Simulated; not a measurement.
input.yaml

```yaml
crystal:
  lattice:
    - [-3.403603851, 3.4031782742, 1.3894305478]
    - [3.4031782742, -3.403603851, 1.3894305478]
    - [1.7365401624, 1.7365401624, -1.3902099925]
  atoms:
    - { symbol: Pd, position: [3.67366e-05, 0.9999632634, 0.0], spin: 0.385 }
    - { symbol: Pd, position: [0.7499632634, 0.2500367366, 0.5], spin: 0.385 }
hamiltonian:
  xc: r2scan
  pseudopotentials:
    kind: paw
    paw:
      Pd: "pseudopotentials/Pd.paw"
basis:
  ecutwfc: 500
  fft_grid_basis: typed
kpoints:
  mp_grid: { grid: [15, 15, 15], shift: [0, 0, 0] }
magnetization:
  spin_polarized: true
scf:
  occupations: { method: fermi_dirac, width: 0.05 }
  lower_state_search: "off"
output:
  stress: true
```

Output

```
Engine: dft, x86_64-unknown-linux-gnu
Pseudopotentials: kind: paw
Pseudopotential: Pd, paw, valence charge 18, recommended cutoff 500 eV (meta_gga) 
Functional definition: r2SCAN
  parameter k0 = 0.174
  parameter k1 = 0.065
  parameter a1 = 4.9479
  exchange = r2scan_x(k0 = k0, k1 = k1, a1 = a1)
  correlation = r2scan_c
Crystal: 2 atoms, lattice volume = 32.843 Å³
Basis set: ecut = 500 eV, 825 PW (Γ), exchange–correlation on 160×160×96 points (64 copies of the dense FFT grid, shifted against one another)
Bands: 23, of which v1, the nominal top of the filled ones, is band 18 counted from 1 (17 counted from 0)
Symmetry: 4 space group operations
Space group: C2/c (ITA 15), of the structure as read, at distance tolerance 3.2e-5 Å
Magnetic group: BNS 15.85 (UNI 92), of the structure as read, at distance tolerance 3.2e-5 Å
k-points: 904 of 3375
Non-local potential: Pd, projectors of the file, l = 0: 2, l = 1: 2, l = 2: 2, l = 3: 1
PAW form: soft (Blöchl's): semilocal exchange-correlation on the pseudo side does not see the compensation charge
PAW frozen core: Pd, regenerated for the run's functional (the file was generated under x = pbe(κ = 0.804, μ = 0.2195149727645171), c = pbe(β = 0.06672455060314922))
PAW one-centre angular grid: Pd, 590 points (default); XC on 160 Gauss nodes
Initial density: superposition of atomic densities (chi_scale 0.1, normalization cell)
Starting moments: Σ|m| = 0.77 μB on 2 of 2 sites
Initial wavefunctions: pseudopotential atomic-orbital guess
Functional: x = r2scan, c = r2scan; τ floored in thin density (d = 2e-4 eV/Å³)
SCF iter   1: F=-13968.612786 eV  HF=-13972.531531 eV  |F-HF|=3.92e0  |Δ(HF+E_count)|=         —  Δρ=6.57e-2 (↑6.57e-2 ↓6.13e-2)  dr2=5.55e0  dr2_τ=3.08e-2  dr2_m=1.11e-2  M=0.633 μB ∫|m|=0.661 μB  β_m=0.30  ethr=3.10e-3  ⟨swp⟩=5.0  Hψ=168366  notcnv=0
spin=Collinear: Kerker preconditioning applied to the charge; magnetization (m = ρ↑ − ρ↓) channel mixes plain (no charge-response kernel on spin).
SCF iter   2: F=-13970.540859 eV  HF=-13971.530398 eV  |F-HF|=9.90e-1  |Δ(HF+E_count)|=    1.00e0  Δρ=3.56e-2 (↑3.51e-2 ↓3.56e-2)  dr2=1.76e0  dr2_τ=1.94e-2  dr2_m=5.19e-3  M=0.657 μB ∫|m|=0.694 μB  β_m=0.30  ethr=3.10e-3  ⟨swp⟩=2.7  Hψ=92979  notcnv=0  defer=691  κ⁻¹=1.0e0(r=1)
SCF iter   3: F=-13971.260079 eV  HF=-13971.194374 eV  |F-HF|=6.57e-2  |Δ(HF+E_count)|=   3.36e-1  Δρ=1.37e-2 (↑1.00e-2 ↓1.37e-2)  dr2=9.08e-2  dr2_τ=9.07e-3  dr2_m=3.28e-3  M=0.681 μB ∫|m|=0.726 μB  β_m=1.00  ethr=3.10e-3  ⟨swp⟩=2.1  Hψ=74256  notcnv=0  defer=691  κ⁻¹=1.4e-3(r=2)
SCF iter   4: F=-13971.259944 eV  HF=-13971.271051 eV  |F-HF|=1.11e-2  |Δ(HF+E_count)|=   7.67e-2  Δρ=6.51e-3 (↑6.51e-3 ↓3.26e-3)  dr2=2.18e-2  dr2_τ=5.80e-4  dr2_m=1.38e-3  M=0.718 μB ∫|m|=0.783 μB  β_m=1.00  ethr=2.52e-4  ⟨swp⟩=3.0  Hψ=100229  notcnv=0  defer=814  κ⁻¹=1.2e-5(r=3)
SCF iter   5: F=-13971.265537 eV  HF=-13971.270477 eV  |F-HF|=4.94e-3  |Δ(HF+E_count)|=   5.74e-4  Δρ=4.01e-3 (↑2.14e-3 ↓4.01e-3)  dr2=1.09e-2  dr2_τ=3.40e-4  dr2_m=4.51e-4  M=0.743 μB ∫|m|=0.820 μB  β_m=1.00  ethr=6.04e-5  ⟨swp⟩=2.1  Hψ=80708  notcnv=0  defer=814  κ⁻¹=8.6e-6(r=4)
SCF iter   6: F=-13971.271869 eV  HF=-13971.270049 eV  |F-HF|=1.82e-3  |Δ(HF+E_count)|=   4.28e-4  Δρ=1.03e-3 (↑5.18e-4 ↓1.03e-3)  dr2=1.64e-4  dr2_τ=7.28e-5  dr2_m=1.51e-4  M=0.757 μB ∫|m|=0.840 μB  β_m=1.00  ethr=3.03e-5  ⟨swp⟩=2.3  Hψ=81184  notcnv=0  defer=814  κ⁻¹=1.8e-6(r=5)
SCF iter   7: F=-13971.271656 eV  HF=-13971.270949 eV  |F-HF|=7.07e-4  |Δ(HF+E_count)|=   8.99e-4  Δρ=1.20e-3 (↑5.36e-4 ↓1.20e-3)  dr2=8.15e-4  dr2_τ=1.31e-5  dr2_m=4.67e-5  M=0.765 μB ∫|m|=0.852 μB  β_m=1.20  ethr=4.55e-7  ⟨swp⟩=2.0  Hψ=78389  notcnv=0  defer=814
Mixer restart at iter 7: flushing history
spin-set hold released at iteration 7 (site moments contracting): the magnetisation degrees of freedom join the quasi-Newton model from the next iteration; the mixer history was flushed
SCF iter   8: F=-13971.271991 eV  HF=-13971.271266 eV  |F-HF|=7.25e-4  |Δ(HF+E_count)|=   3.18e-4  Δρ=6.46e-4 (↑3.25e-4 ↓6.46e-4)  dr2=2.57e-4  dr2_τ=6.42e-6  dr2_m=1.13e-5  M=0.770 μB ∫|m|=0.860 μB  β_m=1.20  ethr=4.55e-7  ⟨swp⟩=2.2  Hψ=73962  notcnv=0  defer=814  κ⁻¹=1.0e0(r=1)
SCF iter   9: F=-13971.272149 eV  HF=-13971.271909 eV  |F-HF|=2.39e-4  |Δ(HF+E_count)|=   6.43e-4  Δρ=1.38e-4 (↑1.16e-4 ↓1.38e-4)  dr2=1.58e-5  dr2_τ=2.21e-7  dr2_m=5.49e-7  M=0.777 μB ∫|m|=0.870 μB  β_m=1.20  ethr=4.55e-7  ⟨swp⟩=2.4  Hψ=73480  notcnv=0  defer=814  κ⁻¹=1.7e-2(r=2)
SCF iter  10: F=-13971.272159 eV  HF=-13971.272077 eV  |F-HF|=8.22e-5  |Δ(HF+E_count)|=   1.67e-4  Δρ=9.01e-5 (↑9.01e-5 ↓8.08e-5)  dr2=5.94e-6  dr2_τ=6.83e-8  dr2_m=3.30e-7  M=0.779 μB ∫|m|=0.873 μB  β_m=1.20  ethr=4.40e-8  ⟨swp⟩=2.2  Hψ=68824  notcnv=0  defer=814  κ⁻¹=2.2e-3(r=3)
SCF iter  11: F=-13971.272166 eV  HF=-13971.272159 eV  |F-HF|=6.39e-6  |Δ(HF+E_count)|=   8.25e-5  Δρ=5.72e-5 (↑5.72e-5 ↓4.33e-5)  dr2=1.87e-6  dr2_τ=4.36e-8  dr2_m=2.33e-7  M=0.781 μB ∫|m|=0.877 μB  β_m=1.20  ethr=1.65e-8  ⟨swp⟩=2.0  Hψ=73525  notcnv=0  defer=814  κ⁻¹=6.4e-4(r=4)
SCF iter  12: F=-13971.272166 eV  HF=-13971.272161 eV  |F-HF|=5.26e-6  |Δ(HF+E_count)|=   1.93e-6  Δρ=2.68e-5 (↑2.58e-5 ↓2.68e-5)  dr2=2.58e-7  dr2_τ=1.69e-8  dr2_m=4.65e-8  M=0.783 μB ∫|m|=0.880 μB  β_m=1.20  ethr=5.20e-9  ⟨swp⟩=2.0  Hψ=73649  notcnv=0  defer=814  κ⁻¹=4.0e-5(r=5)
```

The run was cut off at its time limit.

Time and hardware: the r2SCAN equation of state behind this (2 atoms in its input) was stopped at its time limit after 4.4 min of wall time on 2 threads of Intel Xeon Platinum 8259CL (Skylake/Cascade Lake). The command was `dft run input.yaml --threads 2 --pin off --max-ram 6144MiB --backend cpu --events-out ev --progress --plain --runs-dir out`. The host was shared with other jobs. The program was a development build.
